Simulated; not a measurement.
## Relaxing cobalt (A15)

Theory: DFT, LDA (PW92), plane waves (420 eV) with PAW, scalar-relativistic. The PAW files were generated under PBE, with cores re-solved for the functional.

k-point mesh 6×6×6, Fermi-Dirac smearing 0.05 eV, starting moments 1.70 ×8 μB. Cell and atoms relax.

Starting structure:

```yaml
crystal:
  lattice:
    - [4.457857647, 0.0, 0.0]
    - [0.0, 4.457857647, 0.0]
    - [0.0, 0.0, 4.457857647]
  atoms:
    - { symbol: Co, position: [0.0, 0.0, 0.0], spin: 1.7 }
    - { symbol: Co, position: [0.5, 0.5, 0.5], spin: 1.7 }
    - { symbol: Co, position: [0.25, 0.0, 0.5], spin: 1.7 }
    - { symbol: Co, position: [0.75, 0.0, 0.5], spin: 1.7 }
    - { symbol: Co, position: [0.5, 0.25, 0.0], spin: 1.7 }
    - { symbol: Co, position: [0.5, 0.75, 0.0], spin: 1.7 }
    - { symbol: Co, position: [0.0, 0.5, 0.25], spin: 1.7 }
    - { symbol: Co, position: [0.0, 0.5, 0.75], spin: 1.7 }
hamiltonian:
  xc: lda
  pseudopotentials:
    kind: paw
    paw:
      Co: "pseudopotentials/Co.paw"
basis:
  ecutwfc: 420
  fft_grid_basis: typed
kpoints:
  mp_grid: { grid: [6, 6, 6], shift: [0, 0, 0] }
magnetization:
  spin_polarized: true
scf:
  occupations: { method: fermi_dirac, width: 0.05 }
relax:
  max_steps: 60
  f_tol: 0.01
  cell: {}
```

The pressure at the start is -16.6 GPa. By how much does the volume change?

From 11.07 to 10.24 Å³ per atom, -7.5 %. The final cell has a = 4.343 Å.

How much energy does the relaxation gain?

47.3 meV per atom.

Which magnetic state does it end in?

ferromagnetic, net 1.57 μB per atom; moments 1.62 ×6, 1.55 ×2 μB.

The run behind this (8 atoms in its input) took 2.9 min of wall time on 2 threads (processor not recorded). The program was a development build.
